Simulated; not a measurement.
An added Li started as a split pair with a Li atom in rocksalt LiF, 65 atoms, charge −1

All numbers come from an electronic-structure code (PAW, plane waves, no spin–orbit coupling) at the single k point (¼, ¼, ¼) without its symmetry partners. The atoms were relaxed with PBEsol in a fixed cell; other functionals are single points on those atoms unless said otherwise. The valence top and gap of the host come from its small cell on a dense mesh, with the band extrema sought between the mesh points, lined up by the mean potential, PBEsol gap 9.05 eV, HSE06 gap 11.54 eV. The charge correction uses an assumed dielectric constant of 9.0.

Relaxed structure:

```yaml
crystal:
  lattice:
    - [8.01519, 0.00000, 0.00000]
    - [0.00000, 8.01519, 0.00000]
    - [0.00000, 0.00000, 8.01519]
  atoms:
    - { symbol: F, position: [0.25391, 0.00403, 0.00829] }
    - { symbol: F, position: [0.22735, 0.97396, 0.54937] }
    - { symbol: F, position: [0.25209, 0.52169, 0.98820] }
    - { symbol: F, position: [0.24384, 0.51560, 0.49546] }
    - { symbol: F, position: [0.76194, 0.00220, 0.99782] }
    - { symbol: F, position: [0.76277, 0.99757, 0.50512] }
    - { symbol: F, position: [0.75417, 0.50495, 0.00469] }
    - { symbol: F, position: [0.76653, 0.51487, 0.51098] }
    - { symbol: F, position: [0.99637, 0.25390, 0.99731] }
    - { symbol: F, position: [0.00649, 0.25057, 0.50761] }
    - { symbol: F, position: [0.00467, 0.75676, 0.00547] }
    - { symbol: F, position: [0.00000, 0.75250, 0.50592] }
    - { symbol: F, position: [0.50682, 0.25056, 0.00729] }
    - { symbol: F, position: [0.35282, 0.13623, 0.35374] }
    - { symbol: F, position: [0.50521, 0.75246, 0.00094] }
    - { symbol: F, position: [0.50640, 0.75546, 0.50720] }
    - { symbol: F, position: [0.00744, 0.00408, 0.25474] }
    - { symbol: F, position: [0.99691, 0.00215, 0.76276] }
    - { symbol: F, position: [0.98749, 0.52177, 0.25282] }
    - { symbol: F, position: [0.00385, 0.50494, 0.75489] }
    - { symbol: F, position: [0.54855, 0.97406, 0.22830] }
    - { symbol: F, position: [0.50433, 0.99750, 0.76364] }
    - { symbol: F, position: [0.49479, 0.51538, 0.24482] }
    - { symbol: F, position: [0.51036, 0.51491, 0.76734] }
    - { symbol: F, position: [0.21148, 0.32416, 0.21224] }
    - { symbol: F, position: [0.24300, 0.25033, 0.77023] }
    - { symbol: F, position: [0.25237, 0.76420, 0.25310] }
    - { symbol: F, position: [0.25429, 0.74787, 0.76034] }
    - { symbol: F, position: [0.76935, 0.25050, 0.24407] }
    - { symbol: F, position: [0.76015, 0.25590, 0.76096] }
    - { symbol: F, position: [0.75957, 0.74795, 0.25506] }
    - { symbol: F, position: [0.75589, 0.75381, 0.75664] }
    - { symbol: Li, position: [0.00020, 0.00753, 0.00102] }
    - { symbol: Li, position: [0.99923, 0.99657, 0.51436] }
    - { symbol: Li, position: [0.00222, 0.50278, 0.00295] }
    - { symbol: Li, position: [0.00481, 0.50552, 0.50242] }
    - { symbol: Li, position: [0.51355, 0.99661, 0.00015] }
    - { symbol: Li, position: [0.49802, 0.01755, 0.49880] }
    - { symbol: Li, position: [0.50169, 0.50540, 0.00569] }
    - { symbol: Li, position: [0.37201, 0.35947, 0.37304] }
    - { symbol: Li, position: [0.25392, 0.26096, 0.00286] }
    - { symbol: Li, position: [0.24028, 0.20157, 0.54409] }
    - { symbol: Li, position: [0.25660, 0.75652, 0.99702] }
    - { symbol: Li, position: [0.25393, 0.75123, 0.51118] }
    - { symbol: Li, position: [0.75812, 0.25393, 0.00038] }
    - { symbol: Li, position: [0.74831, 0.25748, 0.51064] }
    - { symbol: Li, position: [0.75448, 0.75371, 0.00527] }
    - { symbol: Li, position: [0.75719, 0.75704, 0.50606] }
    - { symbol: Li, position: [0.23967, 0.99135, 0.24050] }
    - { symbol: Li, position: [0.25494, 0.99478, 0.77239] }
    - { symbol: Li, position: [0.22707, 0.54101, 0.22783] }
    - { symbol: Li, position: [0.25649, 0.50153, 0.74803] }
    - { symbol: Li, position: [0.77153, 0.99488, 0.25576] }
    - { symbol: Li, position: [0.75210, 0.00464, 0.75290] }
    - { symbol: Li, position: [0.74738, 0.50167, 0.25716] }
    - { symbol: Li, position: [0.75942, 0.50502, 0.76021] }
    - { symbol: Li, position: [0.00207, 0.26102, 0.25470] }
    - { symbol: Li, position: [0.99948, 0.25392, 0.75903] }
    - { symbol: Li, position: [0.99622, 0.75657, 0.25734] }
    - { symbol: Li, position: [0.00453, 0.75368, 0.75525] }
    - { symbol: Li, position: [0.54315, 0.20176, 0.24122] }
    - { symbol: Li, position: [0.51004, 0.25739, 0.74892] }
    - { symbol: Li, position: [0.51045, 0.75118, 0.25478] }
    - { symbol: Li, position: [0.50529, 0.75702, 0.75809] }
    - { symbol: Li, position: [0.53480, 0.51650, 0.53555] }
```

Chemical potentials μ are those of reference phases of the elements at zero temperature by the same functional (the usual solids, diamond for C, grey Sn, and the molecules H2, N2, O2, F2, Cl2, Br2 and S8).

```
functional  E(defect) − E(host) − Σ nμ + q·E_VBM (eV)  monopole (eV)  alignment (eV)  formation energy at E_F = VBM (eV)  moment (μB)                          wall time, shared host
    PBEsol                                      12.76           0.28            0.17                               13.21  0 (no spin)  110 s on 7 threads of Neoverse-V2 (relaxation)
```

**Question.** Estimate the formation energy and moment that HSE06 gives on these atoms.

**Answer.** 15.13 eV at E_F = VBM (14.67 eV before the monopole term 0.28 eV and the alignment 0.18 eV), moment 0 (no spin).

**Question.** How does the monopole term follow by hand for this cubic cell?

**Answer.** q²·α·e²/(4πε₀)/(2εL) with the Madelung constant α = 2.837 and e²/4πε₀ = 14.40 eV·Å: 1 × 2.837 × 14.40 / (2 × 9.0 × 8.015) = 0.28 eV.

HSE06 one-electron levels near the gap (the ten most localised at most), from the host's valence top, not corrected for the charge's images:

| level (eV) | spin | filling | atoms sharing it | element of the atom with most weight |
| --- | --- | --- | --- | --- |
| 8.70 | both | 2.00 | 9.8 | Li |

All elements are taken at their own reference at once; growth conditions shift these energies, within the limits that competing phases set.

One k point and a cell of this size can leave errors of several tenths of an eV in such numbers.
